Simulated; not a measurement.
## Structures of AlGaAsN: which is lowest?

Plane-wave DFT with scalar-relativistic PAW potentials, cutoff 420 eV, Γ-centred meshes chosen by cell and gap, Gaussian smearing with energies taken to zero width. Every cell was relaxed (cell and atoms) in a run of its own, within the symmetry of its start. Functional: PBEsol.

Relaxed structures (starts from databases or built by putting these elements on another compound's sites):
A. Pmm2, 4 atoms in the computed cell, a = 3.510 Å, b = 3.621 Å, c = 5.036 Å; sites (symmetry × multiplicity) Al mm2 × 1, Ga mm2 × 1, As mm2 × 1, N mm2 × 1; start: built
B. P3m1, 4 atoms in the computed cell, a = 3.562 Å, c = 5.985 Å; sites (symmetry × multiplicity) Al 3m. × 1, Ga 3m. × 1, As 3m. × 1, N 3m. × 1; start: built

Question: Rank them by energy. Could pressure change the order?

Answer:
```csv
structure,group,E − E(lowest) (meV/atom),V (Å³/atom),gap on mesh (eV)
A,Pmm2,0.0,16.00,0.00
B,P3m1,118,16.44,0.00
```

A is lowest, 118 meV/atom under B. The lowest is also the densest of these, so pressure wouldn't bring one of the others in at first order. Other structures may lie lower than all of these, and vibrations aren't counted.

Cost: of two timed runs behind this (PBEsol cell relaxation; inputs of 4 atoms), the shorter took 40 s of wall time and the longer 44 s, on 2 threads of Intel Xeon 6975P-C (Granite Rapids) or Intel Xeon Platinum 8259CL (Skylake/Cascade Lake). The hosts were shared, and the program was a development build.
